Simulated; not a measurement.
input.yaml

```yaml
crystal:
  lattice:
    - [0.0, 4.4577614909, 4.4577614909]
    - [4.4577614909, 0.0, 4.4577614909]
    - [4.4577614909, 4.4577614909, 0.0]
  atoms:
    - { symbol: K, position: [0.125, 0.125, 0.125] }
    - { symbol: K, position: [0.875, 0.875, 0.875] }
hamiltonian:
  xc: lda
  pseudopotentials:
    kind: paw
    paw:
      K: "pseudopotentials/K.paw"
basis:
  ecutwfc: 420
  fft_grid_basis: typed
kpoints:
  mp_grid: { grid: [7, 7, 7], shift: [0, 0, 0] }
magnetization:
  spin_polarized: false
scf:
  occupations: { method: fermi_dirac, width: 0.1 }
  lower_state_search: "off"
output:
  stress: true
```

and its output:

```
Warning: the record states the generating functional pbe (its physics header spells it `PBE`), which answers neither for hamiltonian.xc's functional nor for the lda family's — results may be inconsistent (PPs are generated against a specific XC)
Engine: dft, aarch64-unknown-linux-gnu
Pseudopotentials: kind: paw
Pseudopotential: K, paw, valence charge 9, recommended cutoff 420 eV (normal) 
Functional definition: SPW92
  exchange = slater_x
  correlation = pw_c
Crystal: 2 atoms, lattice volume = 177.166 Å³
Basis set: ecut = 420 eV, 3479 PW (Γ)
Bands: 13, of which v1, the nominal top of the filled ones, is band 9 counted from 1 (8 counted from 0)
Symmetry: 48 space group operations
Space group: Fd-3m (ITA 227), of the structure as read, at distance tolerance 5.6e-5 Å
k-points: 20 of 343
Non-local potential: K, projectors of the file, l = 0: 3, l = 1: 2, l = 2: 2
PAW form: soft (Blöchl's): semilocal exchange-correlation on the pseudo side does not see the compensation charge
PAW frozen core: K, regenerated for the run's functional, and the local potential with it (the file was generated under x = pbe(κ = 0.804, μ = 0.2195149727645171), c = pbe(β = 0.06672455060314922))
PAW one-centre angular grid: K, 110 points (default); XC on 64 Gauss nodes
Initial density: superposition of atomic densities (neutral atoms: chi_scale 0, normalization atom), corrected by the library's trained network
Initial wavefunctions: pseudopotential atomic-orbital guess
Functional: x = slater, c = lda
SCF iter   1: F=—  HF=-2991.899694 eV  |F-HF|=—  |Δ(HF+E_count)|=         —  Δρ=3.36e-3  dr2=2.12e-2  ethr=1.77e-3  ⟨swp⟩=5.5  Hψ=1595  notcnv=0
SCF iter   2: F=—  HF=-2991.892876 eV  |F-HF|=—  |Δ(HF+E_count)|=   6.82e-3  Δρ=9.73e-4  dr2=2.15e-3  ethr=1.18e-4  ⟨swp⟩=2.5  Hψ=647  notcnv=0
SCF iter   3: F=—  HF=-2991.892463 eV  |F-HF|=—  |Δ(HF+E_count)|=   4.13e-4  Δρ=2.95e-4  dr2=8.04e-4  ethr=1.20e-5  ⟨swp⟩=2.1  Hψ=424  notcnv=0
SCF iter   4: F=—  HF=-2991.892336 eV  |F-HF|=—  |Δ(HF+E_count)|=   1.27e-4  Δρ=1.26e-4  dr2=1.18e-4  ethr=4.47e-6  ⟨swp⟩=1.0  Hψ=260  notcnv=0
SCF iter   5: F=—  HF=-2991.892340 eV  |F-HF|=—  |Δ(HF+E_count)|=   3.75e-6  Δρ=2.23e-5  dr2=2.29e-6  ethr=6.57e-7  ⟨swp⟩=1.0  Hψ=260  notcnv=0
SCF iter   6: F=—  HF=-2991.892388 eV  |F-HF|=—  |Δ(HF+E_count)|=   4.78e-5  Δρ=4.36e-6  dr2=5.55e-8  ethr=5.56e-10  ⟨swp⟩=3.0  Hψ=1002  notcnv=0
SCF iter   7: F=-2991.892388 eV  HF=-2991.892388 eV  |F-HF|=5.53e-9  |Δ(HF+E_count)|=   1.07e-7  Δρ=9.51e-7  dr2=2.42e-9  ethr=3.08e-10  ⟨swp⟩=2.0  Hψ=820  notcnv=0
SCF 1 converged in 7 iterations: F = -2991.892388 eV  dr2 = 2.42e-9
SCF converged after 7 iterations
Free energy (F): -2991.892388 eV
Harris-Foulkes:  -2991.892388 eV  (|F-HF|=5.53e-9)
Internal energy: -2991.842685 eV  (E = F + TS)
E sigma→0 (E₀):  -2991.867537 eV
Entropy (-TS):   -0.049703 eV (-24.851 meV/atom)
Fermi energy:    0.968531 eV
--- Per-component energies (eV) ---
  E_band       = -305.194324
  E_kinetic    = 502.939035
  E_local      = -1692.947465  (includes V_loc(G=0)·N_el)
  E_nonlocal   = 31.985310
  E_hartree    = 618.140023
  E_xc         = -262.186990
  E_vxc        = -322.141810  (∫ρ·V_xc dr)
  E_paw        = -1485.560952  (= ΣΔE_a)
  E_vpaw       = -61.310488  (= ΣTr[D̂ρ^β])
  E_aug_tail   = -0.000006  (compensation charges beyond the density's cutoff)
  E_ewald      = -704.726639
  E_core_change = 0.515000  (= ΣΔE_core)
  E_smearing   = -0.049703  (= −TS)
  E_closure    = 0.000000  (closes the sum)
  Σ components = -2991.892388   (vs F -2991.892388, Δ=0.00e0)
--- Stress (GPa, compression-positive) ---
        0.137778       0.000000       0.000000
        0.000000       0.137778       0.000000
       -0.000000      -0.000000       0.137778
  P = ⅓ Tr σ = 0.1378 GPa (1.378 kbar)
```

Cost: the run behind this (2 atoms in its input) took 1.4 s of wall time on 2 threads (processor not recorded). The program was a development build.
